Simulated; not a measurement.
All cells: G0W0@PBE, full frequency by contour deformation, all-electron datasets in plane waves (scalar-relativistic, Gaussian nuclei); response cutoff 200 eV, empty bands to 200 eV, primitive cells on a 4×4×4 mesh, no spin-orbit coupling. Band edges are those of the mesh. The mesh is coarse, the sums aren't at the basis limit and many cells are compressed or hypothetical, so the values aren't those of the ambient crystals.

Question: Order these cells by the G0W0 gap between the Kohn-Sham band edges, smallest first.
A. CdS (F-43m), 2 atoms, 24.6 Å³ an atom
B. NaCl (Fm-3m), 2 atoms, 15.3 Å³ an atom
C. CaO (Fm-3m), 2 atoms, 12.5 Å³ an atom
D. AlP (F-43m), 2 atoms, 18.3 Å³ an atom

Answer: A (1.91 eV), D (2.12 eV), C (5.78 eV), B (9.90 eV).

Model cells at fixed atoms, which needn't be the relaxed known crystals. The mesh overscreens CdS, AlP strongly, which shrinks the G0W0 correction.
